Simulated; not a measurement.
## What DFT gives for RbYSe$_{2}$

```yaml
crystal:
  lattice:
    - [4.11842, 0.00000, 0.00000]
    - [-2.05921, 3.56665, 0.00000]
    - [-2.05921, 1.18888, 7.74814]
  atoms:
    - { symbol: Y, position: [0.50000, 0.50000, 0.50000] }
    - { symbol: Rb, position: [0.00000, 0.00000, 0.00000] }
    - { symbol: Se, position: [0.23090, 0.76910, 0.69270] }
    - { symbol: Se, position: [0.76910, 0.23090, 0.30730] }
```

Single point with r2SCAN, spin-orbit coupling. Cutoff 500 eV, PAW datasets, 6×6×6 Γ-centred k mesh, fermi-dirac filling (width 0.1 eV).

The state carries no moments; the state need not be the lowest.

Charges: Bader charges in e: Rb +0.78, Y +1.95, Se -1.37. In the mean Y gives up most and Se takes most.
Band edges: Within 0.7 eV of the edges, the states project mainly on Se p (93 %) below the gap and on Y d (73 %) above it.
Electronic structure: The gap is 2.13 eV, indirect (the least direct gap found is 2.98 eV). A semilocal functional usually gives too small a gap.
Forces: The largest is on Se3 (and as large on other atoms): 0.66 eV/Å, components (0.00, 0.00, 0.66). It makes 122° with the line to a nearest neighbour, Y1 at 2.81 Å.
Stress: The pressure is 4.7 GPa (compression positive), so with the atoms held at these fractions the cell would first expand.

Origin: a known structure type with other elements, at an estimated volume, so it need not be a known compound.

The run behind this (4 atoms in its input) took 2.5 min (wall time) on 2 threads (processor not recorded). The program was a development build.
